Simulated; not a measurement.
# TiAs: band structure with PBEsol

The system is TiAs.

```
CELL_PARAMETERS angstrom
3.19461 0.00000 0.00000
0.00000 3.19461 0.00000
0.00000 0.00000 3.19461
ATOMIC_POSITIONS crystal
Ti 0.50000 0.50000 0.50000
As 0.00000 0.00000 0.00000
```

The cell was built by a generator and needn't be a form met in nature.

```
Program                             : unnamed code
Task                                : band structure
Functional                          : PBEsol
Potentials or basis                 : built-in PAW
Cutoff                              : 420 eV (not typed: the program's choice for these potentials)
k mesh                              : 8 × 8 × 8
Occupations                         : fermi-dirac, width 0.05 eV
Spin                                : no spin polarisation
Path                                : [["G", "X", "M", "G", "R", "X"], ["M", "R"]]
Points for each segment of the path : 14
```

```yaml
Pressure: -5.2 GPa
Band_gap_on_the_k_mesh: none (metal or under the smearing width)
```

Levels at the corners of the path, in eV from the Fermi level:
```tsv
point	band 10	band 11	band 12	band 13	band 14	band 15	band 16	band 17
Γ	-13.31	-1.26	-1.26	0.75	0.75	0.75	1.84	1.84
X	-11.34	-6.67	-0.99	-0.99	-0.48	2.00	2.74	5.54
M	-10.38	-4.33	-4.33	-1.29	0.81	0.81	2.14	2.75
Γ	-13.31	-1.26	-1.26	0.75	0.75	0.75	1.84	1.84
R	-8.33	-4.78	-4.78	-4.78	2.82	2.82	3.16	3.16
X	-11.34	-6.67	-0.99	-0.99	-0.48	2.00	2.74	5.54
M	-10.38	-4.33	-4.33	-1.29	0.81	0.81	2.14	2.75
R	-8.33	-4.78	-4.78	-4.78	2.82	2.82	3.16	3.16
```

It took 4.7 s on 2 threads of Intel(R) Xeon(R) Processor @ 2.70GHz, on a shared host, peak memory 0.36 GiB.

Caveat: the PAW data sets come from PBE, with cores solved anew for the run's functional, which leaves a small shift of forces and pressure.
